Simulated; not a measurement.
## Straining MoS2 (P6_3/mmc): density functionals against G0W0

Aim: how the gap of MoS2 (P6_3/mmc) follows strain, by a semilocal functional, a hybrid and G0W0.

Method: a semilocal functional, HSE06 and G0W0, plane waves, PAW.

Report form: the programs' logs are mostly left out.

The database entry behind the starting cell differs from later determinations by our own check (about 0.3 % long), so it need not match the best structure at ambient conditions.

### 1. Starting point

The structure is hexagonal, space group P6_3/mmc (No. 194). Conventional cell: a = 3.169 Å, b = 3.169 Å, c = 12.324 Å, α = 90.00°, β = 90.00°, γ = 120.00°. Nearest to Mo lie 6 S at 2.41 Å. Nearest to S lie 3 Mo at 2.41 Å. Farther neighbours and most contacts between anions are not listed.

The cell is from the Crystallography Open Database; the positions were relaxed with PBE. The default PAW set here is soft_2. Its files were made with PBE.

### 2. Unstrained: PBE

This step: DFT, PBE, plane waves, PAW.

Contents of input.yaml:

```yaml
crystal:
  lattice:
    - [3.169, 0.0, 0.0]
    - [-1.5845, 2.7444345046, 0.0]
    - [0.0, 0.0, 12.324]
  atoms:
    - { symbol: Mo, position: [0.3333333333, 0.6666666667, 0.25] }
    - { symbol: Mo, position: [0.6666666667, 0.3333333333, 0.75] }
    - { symbol: S, position: [0.3333333333, 0.6666666667, 0.6232732618] }
    - { symbol: S, position: [0.6666666667, 0.3333333333, 0.1232732618] }
    - { symbol: S, position: [0.3333333333, 0.6666666667, 0.8767267382] }
    - { symbol: S, position: [0.6666666667, 0.3333333333, 0.3767267382] }
kpoints:
  mp_grid: { grid: [12, 12, 2] }
  band_path:
    path:
      - [0.0, 0.0, 0.0]
      - [0.5, 0.0, 0.0]
      - [0.33333333, 0.33333333, 0.0]
      - [0.0, 0.0, 0.5]
      - [0.5, 0.0, 0.5]
      - [0.33333333, 0.33333333, 0.5]
      - [0.1666666667, 0.1666666667, 0.0]
    npoints: 1
hamiltonian:
  xc: pbe
scf:
  occupations: { method: fermi_dirac, width: 0.02 }
  n_extra_bands: 6
output:
  eigenvalues: true
```

On the command line:

```sh
dft run input.yaml --threads 3 --pin off --max-ram 92160MiB --backend cuda --events-out ev --progress --plain --runs-dir out --devices 1 --max-vram 13GiB
```

Elapsed: 7.8 s, on 1 × NVIDIA H100 80GB HBM3 (shared by 6 runs) with 3 threads of AMD EPYC 7R13 (Zen 3), shared host; peak memory 0.93 GiB.

Numbers from this step:

| Item | Value |
| --- | --- |
| gap | 0.8872 eV |
| valence top at | Γ |
| conduction bottom at | k = (0.167, 0.167, 0.000) |
| least direct gap | 1.650 eV |

The gap is indirect, with the least direct gap 0.76 eV higher.

### 3. Unstrained: G0W0

G0W0 replaces the xc potential by the self-energy, built once from these orbitals. Only a window of levels is corrected, while the sums run over the empty bands that the input names.

This step: G0W0 on PBE, plane waves, PAW.

input.yaml, the sections that differ from step 2:

```yaml
kpoints:
  mp_grid: { grid: [6, 6, 2] }
scf:
  occupations: { method: fixed }
gw:
  n_empty_bands: 403
  ecut_chi: 140
  qp_bands: [v2, c2]
  qp_kpoints: band_edges
  screening: { model: contour_deformation }
# crystal, hamiltonian: as in step 2
# output: removed
```

Wall time 34 s (1 × NVIDIA H100 80GB HBM3 (shared by 6 runs) with 3 threads); peak memory 1.6 GiB; 50 s of CPU time.

Numbers from this step:

```yaml
bands_summed: 429
rpa_eps_infinity_on_this_mesh_eigenvalues: 6.190, 15.06, 15.06
plane_waves_in_the_screening_matrix: 365
q_points_in_the_mesh: 72
g0w0_gap_on_the_mesh: 1.240 eV
k_of_the_valence_top: 0, 0, 0
k_of_the_conduction_bottom: 0.1667, 0.1667, 0
starting_gap_on_the_mesh: 0.8884 eV
z_at_the_valence_top: 0.7366
z_at_the_conduction_bottom: 0.7472
least_direct_g0w0_gap_on_the_computed_points: 2.081 eV
```

The gap on the mesh goes from 0.89 eV to 1.24 eV, a correction of +0.35 eV. Between the two edge states, bare exchange in place of the xc potential would open the gap by 4.75 eV, and correlation takes back 4.40 eV.

### 4. Unstrained: HSE06

The screened hybrid is the usual rung above semilocal functionals: a quarter of exact exchange, cut off beyond a few ångström.

This step: DFT, HSE06, plane waves, PAW.

Edit input.yaml of step 3 so:

```diff
@@ -14,11 +14,18 @@
   mp_grid: { grid: [6, 6, 2] }
+  band_path:
+    path:
+      - [0.0, 0.0, 0.0]
+      - [0.5, 0.0, 0.0]
+      - [0.33333333, 0.33333333, 0.0]
+      - [0.0, 0.0, 0.5]
+      - [0.5, 0.0, 0.5]
+      - [0.33333333, 0.33333333, 0.5]
+      - [0.1666666667, 0.1666666667, 0.0]
+    npoints: 1
 hamiltonian:
-  xc: pbe
+  xc: hse06
 scf:
   occupations: { method: fixed }
-gw:
-  n_empty_bands: 403
-  ecut_chi: 140
-  qp_bands: [v2, c2]
-  qp_kpoints: band_edges
-  screening: { model: contour_deformation }
+  n_extra_bands: 6
+output:
+  eigenvalues: true
```

Wall time 25 s (1 × NVIDIA H100 80GB HBM3 (shared by 6 runs) with 3 threads); peak memory 1.3 GiB.

Numbers from this step:

* gap: 1.448 eV
* valence top at: Γ
* conduction bottom at: k = (0.167, 0.167, 0.000)
* least direct gap: 2.110 eV
* exact-exchange fraction: 0.25

The gap stands +0.56 eV against PBE.

### 5. Hydrostatic -2.0 %: PBE

This step: DFT, PBE, plane waves, PAW.

The cell differs from the one that the last finished run ended in (a 3.169 → 3.106 Å, b 3.169 → 3.106 Å, c 12.324 → 12.078 Å).

Contents of input.yaml:

```yaml
crystal:
  lattice:
    - [3.10562, 0.0, 0.0]
    - [-1.55281, 2.6895458145, 0.0]
    - [0.0, 0.0, 12.07752]
  atoms:
    - { symbol: Mo, position: [0.3333333333, 0.6666666667, 0.25] }
    - { symbol: Mo, position: [0.6666666667, 0.3333333333, 0.75] }
    - { symbol: S, position: [0.3333333333, 0.6666666667, 0.6192095368] }
    - { symbol: S, position: [0.6666666667, 0.3333333333, 0.1192095368] }
    - { symbol: S, position: [0.3333333333, 0.6666666667, 0.8807904632] }
    - { symbol: S, position: [0.6666666667, 0.3333333333, 0.3807904632] }
kpoints:
  mp_grid: { grid: [12, 12, 2] }
  band_path:
    path:
      - [0.0, 0.0, 0.0]
      - [0.5, 0.0, 0.0]
      - [0.33333333, 0.33333333, 0.0]
      - [0.0, 0.0, 0.5]
      - [0.5, 0.0, 0.5]
      - [0.33333333, 0.33333333, 0.5]
      - [0.1666666667, 0.1666666667, 0.0]
    npoints: 1
hamiltonian:
  xc: pbe
scf:
  occupations: { method: fermi_dirac, width: 0.02 }
  n_extra_bands: 6
output:
  eigenvalues: true
  write_density: true
  write_potential: true
  elf: true
  volumetric_format: npy
```

It took 5.5 s on 1 × NVIDIA H100 80GB HBM3 (shared by 6 runs) with 3 threads; peak memory 0.93 GiB.

Numbers from this step:

```
gap                  : 0.7861 eV
valence top at       : Γ
conduction bottom at : k = (0.167, 0.167, 0.000)
least direct gap     : 1.857 eV
```

The gap is indirect, with the least direct gap 1.07 eV higher.

### 6. Hydrostatic -2.0 %: G0W0

This step: G0W0 on PBE, plane waves, PAW.

input.yaml, the sections that differ from step 5:

```yaml
kpoints:
  mp_grid: { grid: [6, 6, 2] }
scf:
  occupations: { method: fixed }
gw:
  n_empty_bands: 403
  ecut_chi: 140
  qp_bands: [v2, c2]
  qp_kpoints: band_edges
  screening: { model: contour_deformation }
# crystal, hamiltonian: as in step 5
# output: removed
```

Elapsed: 78 s, on 1 × NVIDIA H100 80GB HBM3 (shared by 6 runs) with 3 threads; peak memory 1.6 GiB.

Numbers from this step:

```
bands summed                                 : 429
RPA ε∞ on this mesh (eigenvalues)            : 7.326, 14.94, 14.94
plane waves in the screening matrix          : 341
G0W0 gap on the mesh                         : 1.135 eV
k of the valence top                         : 0, 0, 0
k of the conduction bottom                   : 0.1667, 0.1667, 0
starting gap on the mesh                     : 0.7872 eV
least direct G0W0 gap on the computed points : 2.297 eV
```

The gap on the mesh goes from 0.79 eV to 1.14 eV, a correction of +0.35 eV. Between the two edge states, bare exchange in place of the xc potential would open the gap by 4.71 eV, and correlation takes back 4.36 eV.

### 7. Hydrostatic -2.0 %: HSE06

This step: DFT, HSE06, plane waves, PAW.

Edit input.yaml of step 6 so:

```diff
@@ -14,11 +14,18 @@
   mp_grid: { grid: [6, 6, 2] }
+  band_path:
+    path:
+      - [0.0, 0.0, 0.0]
+      - [0.5, 0.0, 0.0]
+      - [0.33333333, 0.33333333, 0.0]
+      - [0.0, 0.0, 0.5]
+      - [0.5, 0.0, 0.5]
+      - [0.33333333, 0.33333333, 0.5]
+      - [0.1666666667, 0.1666666667, 0.0]
+    npoints: 1
 hamiltonian:
-  xc: pbe
+  xc: hse06
 scf:
   occupations: { method: fixed }
-gw:
-  n_empty_bands: 403
-  ecut_chi: 140
-  qp_bands: [v2, c2]
-  qp_kpoints: band_edges
-  screening: { model: contour_deformation }
+  n_extra_bands: 6
+output:
+  eigenvalues: true
```

The job ended after 37 s (1 × NVIDIA H100 80GB HBM3 (shared by 6 runs) with 3 threads; peak memory 1.3 GiB; 45 s of CPU time).

This step gave:

```yaml
gap: 1.331 eV
valence_top_at: Γ
conduction_bottom_at: k = (0.167, 0.167, 0.000)
least_direct_gap: 2.363 eV
```

The gap stands +0.54 eV against PBE.

### 8. Hydrostatic -4.0 %: PBE

This step: DFT, PBE, plane waves, PAW.

The cell differs from the one that the last finished run ended in (a 3.106 → 3.042 Å, b 3.106 → 3.042 Å, c 12.078 → 11.831 Å).

Contents of input.yaml:

```yaml
crystal:
  lattice:
    - [3.04224, 0.0, 0.0]
    - [-1.52112, 2.6346571244, 0.0]
    - [0.0, 0.0, 11.83104]
  atoms:
    - { symbol: Mo, position: [0.3333333333, 0.6666666667, 0.25] }
    - { symbol: Mo, position: [0.6666666667, 0.3333333333, 0.75] }
    - { symbol: S, position: [0.3333333333, 0.6666666667, 0.6150121061] }
    - { symbol: S, position: [0.6666666667, 0.3333333333, 0.1150121061] }
    - { symbol: S, position: [0.3333333333, 0.6666666667, 0.8849878939] }
    - { symbol: S, position: [0.6666666667, 0.3333333333, 0.3849878939] }
kpoints:
  mp_grid: { grid: [12, 12, 2] }
  band_path:
    path:
      - [0.0, 0.0, 0.0]
      - [0.5, 0.0, 0.0]
      - [0.33333333, 0.33333333, 0.0]
      - [0.0, 0.0, 0.5]
      - [0.5, 0.0, 0.5]
      - [0.33333333, 0.33333333, 0.5]
      - [0.1666666667, 0.1666666667, 0.0]
    npoints: 1
hamiltonian:
  xc: pbe
scf:
  occupations: { method: fermi_dirac, width: 0.02 }
  n_extra_bands: 6
output:
  eigenvalues: true
  write_density: true
  write_potential: true
  elf: true
  volumetric_format: npy
```

Wall time 7.5 s (1 × NVIDIA H100 80GB HBM3 (shared by 6 runs) with 3 threads); peak memory 0.94 GiB; 7.9 s of CPU time.

Numbers from this step:

| Quantity | Value |
| --- | --- |
| gap | 0.6478 eV |
| valence top at | Γ |
| conduction bottom at | k = (0.167, 0.167, 0.000) |
| least direct gap | 1.828 eV |

The gap is indirect, with the least direct gap 1.18 eV higher.

### 9. Hydrostatic -4.0 %: G0W0

This step: G0W0 on PBE, plane waves, PAW.

input.yaml, the sections that differ from step 8:

```yaml
kpoints:
  mp_grid: { grid: [6, 6, 2] }
scf:
  occupations: { method: fixed }
gw:
  n_empty_bands: 403
  ecut_chi: 140
  qp_bands: [v2, c2]
  qp_kpoints: band_edges
  screening: { model: contour_deformation }
# crystal, hamiltonian: as in step 8
# output: removed
```

The job ended after 68 s (1 × NVIDIA H100 80GB HBM3 (shared by 6 runs) with 3 threads; peak memory 1.6 GiB).

Numbers from this step:

```yaml
bands_summed: 429
rpa_eps_infinity_on_this_mesh_eigenvalues: 8.933, 15.15, 15.15
plane_waves_in_the_screening_matrix: 341
g0w0_gap_on_the_mesh: 0.9883 eV
k_of_the_valence_top: 0, 0, 0
k_of_the_conduction_bottom: 0.1667, 0.1667, 0
starting_gap_on_the_mesh: 0.6490 eV
least_direct_g0w0_gap_on_the_computed_points: 2.155 eV
```

The gap on the mesh goes from 0.65 eV to 0.99 eV, a correction of +0.34 eV. Between the two edge states, bare exchange in place of the xc potential would open the gap by 4.64 eV, and correlation takes back 4.30 eV.

### 10. Hydrostatic -4.0 %: HSE06

This step: DFT, HSE06, plane waves, PAW.

Edit input.yaml of step 9 so:

```diff
@@ -14,11 +14,18 @@
   mp_grid: { grid: [6, 6, 2] }
+  band_path:
+    path:
+      - [0.0, 0.0, 0.0]
+      - [0.5, 0.0, 0.0]
+      - [0.33333333, 0.33333333, 0.0]
+      - [0.0, 0.0, 0.5]
+      - [0.5, 0.0, 0.5]
+      - [0.33333333, 0.33333333, 0.5]
+      - [0.1666666667, 0.1666666667, 0.0]
+    npoints: 1
 hamiltonian:
-  xc: pbe
+  xc: hse06
 scf:
   occupations: { method: fixed }
-gw:
-  n_empty_bands: 403
-  ecut_chi: 140
-  qp_bands: [v2, c2]
-  qp_kpoints: band_edges
-  screening: { model: contour_deformation }
+  n_extra_bands: 6
+output:
+  eigenvalues: true
```

Elapsed: 35 s, on 1 × NVIDIA H100 80GB HBM3 (shared by 6 runs) with 3 threads; peak memory 1.3 GiB; 38 s of CPU time.

This step gave:

* gap: 1.169 eV
* valence top at: Γ
* conduction bottom at: k = (0.167, 0.167, 0.000)
* least direct gap: 2.510 eV

The gap stands +0.52 eV against PBE.

### 11. Uniaxial along z -2.0 %: PBE

This step: DFT, PBE, plane waves, PAW.

The cell differs from the one that the last finished run ended in (a 3.042 → 3.169 Å, b 3.042 → 3.169 Å, c 11.831 → 12.078 Å).

Contents of input.yaml:

```yaml
crystal:
  lattice:
    - [3.169, 0.0, 0.0]
    - [-1.5845, 2.7444345046, 0.0]
    - [0.0, 0.0, 12.07752]
  atoms:
    - { symbol: Mo, position: [0.3333333333, 0.6666666667, 0.25] }
    - { symbol: Mo, position: [0.6666666667, 0.3333333333, 0.75] }
    - { symbol: S, position: [0.3333333333, 0.6666666667, 0.6209224763] }
    - { symbol: S, position: [0.6666666667, 0.3333333333, 0.1209224763] }
    - { symbol: S, position: [0.3333333333, 0.6666666667, 0.8790775237] }
    - { symbol: S, position: [0.6666666667, 0.3333333333, 0.3790775237] }
kpoints:
  mp_grid: { grid: [12, 12, 2] }
  band_path:
    path:
      - [0.0, 0.0, 0.0]
      - [0.5, 0.0, 0.0]
      - [0.33333333, 0.33333333, 0.0]
      - [0.0, 0.0, 0.5]
      - [0.5, 0.0, 0.5]
      - [0.33333333, 0.33333333, 0.5]
      - [0.1666666667, 0.1666666667, 0.0]
    npoints: 1
hamiltonian:
  xc: pbe
scf:
  occupations: { method: fermi_dirac, width: 0.02 }
  n_extra_bands: 6
output:
  eigenvalues: true
```

Elapsed: 9.2 s, on 1 × NVIDIA H100 80GB HBM3 (shared by 6 runs) with 3 threads; peak memory 0.93 GiB.

This step gave:

```yaml
gap: 0.7762 eV
valence_top_at: Γ
conduction_bottom_at: k = (0.167, 0.167, 0.000)
least_direct_gap: 1.632 eV
```

The gap is indirect, with the least direct gap 0.86 eV higher.

### 12. Uniaxial along z -2.0 %: G0W0

This step: G0W0 on PBE, plane waves, PAW.

input.yaml, the sections that differ from step 11:

```yaml
kpoints:
  mp_grid: { grid: [6, 6, 2] }
scf:
  occupations: { method: fixed }
gw:
  n_empty_bands: 403
  ecut_chi: 140
  qp_bands: [v2, c2]
  qp_kpoints: band_edges
  screening: { model: contour_deformation }
# crystal, hamiltonian: as in step 11
# output: removed
```

It took 58 s on 1 × NVIDIA H100 80GB HBM3 (shared by 6 runs) with 3 threads; peak memory 1.6 GiB; 93 s of CPU time.

This step gave:

* bands summed: 429
* RPA ε∞ on this mesh (eigenvalues): 6.813, 15.42, 15.42
* plane waves in the screening matrix: 353
* G0W0 gap on the mesh: 1.121 eV
* k of the valence top: 0, 0, 0
* k of the conduction bottom: 0.1667, 0.1667, 0
* starting gap on the mesh: 0.7774 eV
* least direct G0W0 gap on the computed points: 2.048 eV

The gap on the mesh goes from 0.78 eV to 1.12 eV, a correction of +0.34 eV. Between the two edge states, bare exchange in place of the xc potential would open the gap by 4.70 eV, and correlation takes back 4.36 eV.

### 13. Uniaxial along z -2.0 %: HSE06

This step: DFT, HSE06, plane waves, PAW.

Edit input.yaml of step 12 so:

```diff
@@ -14,11 +14,22 @@
   mp_grid: { grid: [6, 6, 2] }
+  band_path:
+    path:
+      - [0.0, 0.0, 0.0]
+      - [0.5, 0.0, 0.0]
+      - [0.33333333, 0.33333333, 0.0]
+      - [0.0, 0.0, 0.5]
+      - [0.5, 0.0, 0.5]
+      - [0.33333333, 0.33333333, 0.5]
+      - [0.1666666667, 0.1666666667, 0.0]
+    npoints: 1
 hamiltonian:
-  xc: pbe
+  xc: hse06
 scf:
   occupations: { method: fixed }
-gw:
-  n_empty_bands: 403
-  ecut_chi: 140
-  qp_bands: [v2, c2]
-  qp_kpoints: band_edges
-  screening: { model: contour_deformation }
+  n_extra_bands: 6
+output:
+  eigenvalues: true
+  write_density: true
+  write_potential: true
+  elf: true
+  volumetric_format: npy
```

The job ended after 41 s (1 × NVIDIA H100 80GB HBM3 (shared by 6 runs) with 3 threads; peak memory 1.3 GiB).

This step gave:

| Quantity | Value |
| --- | --- |
| gap | 1.323 eV |
| valence top at | Γ |
| conduction bottom at | k = (0.167, 0.167, 0.000) |
| least direct gap | 2.088 eV |

The gap stands +0.55 eV against PBE.

### 14. Biaxial in xy +0.5 %: PBE

This step: DFT, PBE, plane waves, PAW.

The cell differs from the one that the last finished run ended in (a 3.169 → 3.185 Å, b 3.169 → 3.185 Å, c 12.078 → 12.324 Å).

Contents of input.yaml:

```yaml
crystal:
  lattice:
    - [3.184845, 0.0, 0.0]
    - [-1.5924225, 2.7581566771, 0.0]
    - [0.0, 0.0, 12.324]
  atoms:
    - { symbol: Mo, position: [0.3333333333, 0.6666666667, 0.25] }
    - { symbol: Mo, position: [0.6666666667, 0.3333333333, 0.75] }
    - { symbol: S, position: [0.3333333333, 0.6666666667, 0.6236850082] }
    - { symbol: S, position: [0.6666666667, 0.3333333333, 0.1236850082] }
    - { symbol: S, position: [0.3333333333, 0.6666666667, 0.8763149918] }
    - { symbol: S, position: [0.6666666667, 0.3333333333, 0.3763149918] }
kpoints:
  mp_grid: { grid: [12, 12, 2] }
  band_path:
    path:
      - [0.0, 0.0, 0.0]
      - [0.5, 0.0, 0.0]
      - [0.33333333, 0.33333333, 0.0]
      - [0.0, 0.0, 0.5]
      - [0.5, 0.0, 0.5]
      - [0.33333333, 0.33333333, 0.5]
      - [0.1666666667, 0.1666666667, 0.0]
    npoints: 1
hamiltonian:
  xc: pbe
scf:
  occupations: { method: fermi_dirac, width: 0.02 }
  n_extra_bands: 6
output:
  eigenvalues: true
```

It took 12 s on 1 × NVIDIA H100 80GB HBM3 (shared by 6 runs) with 3 threads; peak memory 0.92 GiB; 12 s of CPU time.

Numbers from this step:

```
gap                  : 0.8815 eV
valence top at       : Γ
conduction bottom at : k = (0.167, 0.167, 0.000)
least direct gap     : 1.597 eV
```

The gap is indirect, with the least direct gap 0.72 eV higher.

### 15. Biaxial in xy +0.5 %: G0W0

This step: G0W0 on PBE, plane waves, PAW.

input.yaml, the sections that differ from step 14:

```yaml
kpoints:
  mp_grid: { grid: [6, 6, 2] }
scf:
  occupations: { method: fixed }
gw:
  n_empty_bands: 403
  ecut_chi: 140
  qp_bands: [v2, c2]
  qp_kpoints: band_edges
  screening: { model: contour_deformation }
# crystal, hamiltonian: as in step 14
# output: removed
```

Elapsed: 72 s, on 1 × NVIDIA H100 80GB HBM3 (shared by 6 runs) with 3 threads; peak memory 1.7 GiB; 1.8 min of CPU time.

This step gave:

| Item | Value |
| --- | --- |
| bands summed | 429 |
| RPA ε∞ on this mesh (eigenvalues) | 6.096, 15.19, 15.19 |
| plane waves in the screening matrix | 401 |
| G0W0 gap on the mesh | 1.232 eV |
| k of the valence top | 0, 0, 0 |
| k of the conduction bottom | 0.1667, 0.1667, 0 |
| starting gap on the mesh | 0.8828 eV |
| least direct G0W0 gap on the computed points | 2.022 eV |

The gap on the mesh goes from 0.88 eV to 1.23 eV, a correction of +0.35 eV. Between the two edge states, bare exchange in place of the xc potential would open the gap by 4.75 eV, and correlation takes back 4.40 eV.

(Continued in part 2 of 2.)

[Paths, hosts, dates, memory and timing lines, banners, echoed tables and standing remarks are left out of the program output.]

[Logs are printed without paths, hosts, clocks, repeated set-up lines and the standing remarks that a program may print on its own settings, such as how far it seeks lower states.]

[Runs of the session that timed out or met a known fault of the program may be left out.]

[Cells called generated may have been cut or substituted from an entry of the Crystallography Open Database or the Materials Project.]

[Hosts, paths, dates, database ids (printed as entryN), source tags and the programs' standing remarks are cut or masked in the printed files.]
